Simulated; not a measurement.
## Is this Os₃Au structure a true minimum?

Method: DFT PBE, scalar-relativistic, plane waves, PAW. Settings: cutoff 420 eV, Γ-centred mesh 12×12×12 on the computed 4-atom cell, Gaussian smearing of 0.10 eV; no spin polarisation.

The cell below (4 atoms, Pm-3m (No. 221)) is relaxed within its symmetry. It is a trial structure, and others of Os₃Au can lie lower.

```
CELL_PARAMETERS angstrom
3.91461 0.00000 0.00000
0.00000 3.91461 0.00000
0.00000 0.00000 3.91461
ATOMIC_POSITIONS crystal
Os 0.00000 0.50000 0.50000
Os 0.50000 0.00000 0.50000
Os 0.50000 0.50000 0.00000
Au 0.00000 0.00000 0.00000
```

For the test a repeat of it with 8 atoms was strained at random by about 1.5 %, the atoms were moved at random (σ = 0.05 Å), and all was relaxed without symmetry on a coarse k mesh with 0.1 eV smearing.

The k mesh leaves about 4 meV/atom of noise in metals. Spin–orbit coupling is left out.

Task: Does it come back?

Result: It returns to Pm-3m (No. 221), within 1 meV/atom of the start's energy. So it is a local minimum, stable against the distortions that fit this cell and this draw; softer or longer ones aren't excluded.

Cost: 3 runs of about 3.3 core-minutes in all, on Intel Xeon 6975P-C (Granite Rapids) (shared hosts).